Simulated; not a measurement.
Crystal: Ge.

```
Ge
1.0
    -1.60842    1.60842    1.87318
     1.60842   -1.60842    1.87318
     1.60842    1.60842   -1.87318
Ge
1
Direct
  0.50000 0.50000 0.00000
```

The cell was built by a generator and needn't be a form met in nature.

```yaml
Program: an electronic-structure code
Task: relaxation of cell and atoms
Functional: RPBE
Dispersion: D3(BJ)
Potentials_or_basis: built-in PAW
Cutoff: "420 eV (not typed: the program's choice for these potentials)"
k_mesh: 12 × 12 × 12
Occupations: fermi-dirac, width 0.05 eV
Spin: no spin polarisation
```

At the start: volume 19.38 Å³/atom.

Q: Where does the relaxation end?

A: It ends after 11 steps and the volume is 15.26 Å³/atom (-21.3 %); space group Im-3m (No. 229, to 0.05 Å).

The path:
```tsv
step	energy change (eV)	largest force (eV/Å)	volume (Å³)
1	0.0000	0.0000	19.38
2	-0.2238	0.0000	16.75
3	-0.2459	0.0000	14.57
4	-0.2641	0.0000	15.51
5	-0.2651	0.0000	15.39
6	-0.2740	0.0000	14.87
7	-0.2860	0.0000	14.60
8	-0.2990	0.0000	15.32
9	-0.2991	0.0000	15.26
10	-0.2991	0.0000	15.26
11	-0.2983	0.0000	15.26
```

Final structure:
```
Ge
1.0
    -1.56257    1.56257    1.56269
     1.56257   -1.56257    1.56269
     1.56257    1.56257   -1.56269
Ge
1
Direct
  0.50000 0.50000 0.00000
```

Caveat: the volume moved by over 15 %; the plane-wave basis is chosen anew once the cell has moved, so the energies of steps on either side of that aren't comparable; pairwise dispersion overbinds metals, which lowers pressure and volume; the PAW data sets come from PBE, with cores solved anew for the run's functional, which leaves a small shift of forces and pressure.

The RPBE+D3(BJ) cell relaxation behind this took 6.2 s (wall time) on 2 threads of Intel Xeon 6975P-C (Granite Rapids), with a peak memory of 0.39 GiB. Command: `dft run input.yaml --threads 2 --pin off --max-ram 5632MiB --backend cpu --events-out ev --progress --plain --runs-dir out`. The host was shared, and the program was a development build.
